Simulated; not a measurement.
Theory: DFT PBE, scalar-relativistic, plane waves, PAW. Settings: cutoff 420 eV, Γ-centred meshes spaced at most about 0.3 Å⁻¹, and about 0.25 Å⁻¹ or finer for metals (2π included), Gaussian smearing. No spin polarisation.

These are static total energies at zero pressure.

Two forms of Ti2SnTe3 were relaxed alike.

A. Space group P-4m2 (No. 115), tetragonal, a = 4.190 Å, c = 8.121 Å. Ti has 7 Te at 2.94–3.10 Å and 2 Sn at 2.98 Å; Sn has 4 Te at 2.96 Å, 4 Ti at 2.98 Å and 4 Te at 3.70 Å; around Te on a site of symmetry 2mm lie 5 Ti at 2.94–3.10 Å; Te on a site of symmetry -4m2 is surrounded by 4 Sn at 2.96 Å and 4 Ti at 2.98 Å.

B. Space group I4/mmm (No. 139), tetragonal, a = 4.280 Å, c = 19.959 Å. Ti has 4 Te at 2.75 Å and 4 Ti at 3.03 Å; Sn is surrounded by 4 Te at 3.03 Å and 2 Te at 3.26 Å; Te on a site of symmetry 4mm has 4 Ti at 2.75 Å and 1 Sn at 3.26 Å; Te on a site of symmetry 4/mmm has 4 Sn at 3.03 Å.

**Question.** Which is lower in energy, and by how much?

**Answer.** B is lower, by 7 meV/atom. A has space group P-4m2 (No. 115), 23.8 Å³/atom and no gap on its mesh; B has space group I4/mmm (No. 139), 30.5 Å³/atom and no gap. Counting Te atoms around Sn and Ti (those within 1.25 times the shortest such distance or 1.15 times the sum of covalent radii, 1.27 where that leaves under three; a plus sign parts nearer from farther groups), A has Ti 7, Sn 4+4 and B has Ti 4, Sn 6. The lower one is the more open, so pressure narrows the difference. Both come from invented guesses.

The k mesh leaves some 4 meV/atom of noise in the energy of each metallic cell. These runs have no spin–orbit coupling, which can matter for Te. Cells relaxed within their symmetry can be saddle points.
